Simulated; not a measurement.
The calculation used an electronic-structure code, DFT PBE, scalar-relativistic, plane waves, PAW. Settings: cutoff 420 eV, Γ-centred meshes spaced at most about 0.3 Å⁻¹, and about 0.25 Å⁻¹ or finer for metals (2π included), Gaussian smearing. No spin polarisation.

Each guess is relaxed in cell and atoms at zero pressure, on a coarse mesh first where it starts far from rest and then on a converged one. The steps can't lower the symmetry of the start, but it can rise. Energies are static (0 K, no zero-point motion).

Two unrelaxed guesses for Zn4SnN:

A.

```xyz
6
Lattice="-3.3893 3.3893 2.6079 3.3893 -3.3893 2.6079 3.3893 3.3893 -2.6079" Properties=species:S:1:pos:R:3 pbc="T T T"
Zn    1.6947    1.6947    1.3040
Zn    1.6947    1.6947   -1.3040
Zn   -1.6947    1.6947    1.3040
Zn    1.6947   -1.6947    1.3040
Sn    0.0000    0.0000    0.0000
N     0.0000    0.0000    2.6079
```

B.

```xyz
6
Lattice="0.0000 3.5892 3.5892 3.5892 0.0000 3.5892 3.5892 3.5892 0.0000" Properties=species:S:1:pos:R:3 pbc="T T T"
Zn    6.2880    4.4796    4.4796
Zn    4.4796    6.2880    4.4796
Zn    4.4796    4.4796    6.2880
Zn    6.2880    6.2880    6.2880
Sn    3.5892    3.5892    3.5892
N     1.7946    1.7946    1.7946
```

Question: Which guess leads to the lower structure, and by how much?

Answer: A ends lower, by 24 meV/atom. A: I4/mmm at 20.0 Å³/atom → I4/mmm at 20.7 Å³/atom; B: F-43m at 15.4 Å³/atom → F-43m at 16.0 Å³/atom. The shortest distance is 2.41 Å (Sn–N and Zn–Zn) in the end of A and 2.56 Å (Zn–Zn) in the end of B. End of A. Conventional cell: a = 7.177 Å, c = 4.819 Å. Zn is surrounded by 2 Zn at 2.41 Å, 2 N at 2.81 Å and 2 Sn at 2.81 Å; around Sn lie 2 N at 2.41 Å and 8 Zn at 2.81 Å; N has 2 Sn at 2.41 Å and 8 Zn at 2.81 Å. End of B. Conventional cell: a = 7.270 Å. Around Zn lie 6 Zn at 2.56–2.59 Å, 3 N at 3.01 Å and 3 Sn at 3.02 Å; around Sn lie 12 Zn at 3.02 Å and 4 N at 3.15 Å; around N lie 12 Zn at 3.01 Å and 4 Sn at 3.15 Å (long contacts).

Ends held by symmetry can be saddle points. Neither end is the lowest form computed: that has space group P4/mmm (No. 123) and lies 0.37 eV/atom below the better end. Even the lowest of the cells shown lies +0.75 eV/atom against the elements. For metals, differences of a few meV/atom aren't resolved. Some types were kept out of the candidates beforehand, so the set may lack a known form.
